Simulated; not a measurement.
Method: DFT PBE, scalar-relativistic, plane waves, PAW. All cells share a 420 eV cutoff and Γ-centred k meshes spaced about 0.3 Å⁻¹ or finer (0.25 for metals, 2π included). No spin polarisation.

These are static total energies at zero pressure.

Two forms of Sn₆Ge were relaxed alike.

A. Space group R-3 (No. 148), trigonal, a = 6.274 Å, c = 16.697 Å. Sn is surrounded by 1 Ge at 2.91 Å, 7 Sn at 3.24–3.40 Å and 1 Sn at 3.62 Å; Ge is surrounded by 6 Sn at 2.91 Å.

B. Space group P6/m (No. 175), hexagonal, a = 8.493 Å, c = 3.053 Å. Around Sn lie 7 Sn at 3.05–3.37 Å and 1 Ge at 3.13 Å; Ge is surrounded by 2 Ge at 3.05 Å and 6 Sn at 3.13 Å.

**Question.** Which is lower in energy, and by how much?

**Answer.** They are level within the accuracy (6 meV/atom apart, with B the lower in these runs). A has space group R-3 (No. 148), 27.1 Å³/atom and no gap on its mesh; B has space group P6/m (No. 175), 27.2 Å³/atom and no gap. Counting Sn atoms around Ge (those within 1.25 times the shortest such distance or 1.15 times the sum of covalent radii, 1.27 where that leaves under three; the shortest distance is added where it exceeds 1.18 times the sum of covalent radii), A has Ge 6 and B has Ge 6 from 3.1 Å. Even the lower one lies +0.09 eV/atom against the reference forms of the elements (uncorrected), so neither is stable at this level. Both come from trial cells of a structure search, whose lowest cell (R-3, 34.7 Å³/atom) lies 74 meV/atom below the lower of the two.

For metals, differences of a few meV/atom aren't resolved. Cells relaxed within their symmetry can be saddle points. Some structure types and database cells were kept out of the candidates from the start, so a known form may be missing.

Run times: 3 of the runs behind this (PBE cell relaxation; inputs of 7 to 14 atoms) needed 1.9 to 5.1 min of wall time each, on 1 to 4 threads of Arm Neoverse V2. Launch command of the longest: `dft run input.yaml --threads 1 --pin off --max-ram 2560MiB --backend cpu --events-out ev --progress --plain --runs-dir out`. The hosts were shared, so the times are rough. The program was a development build.
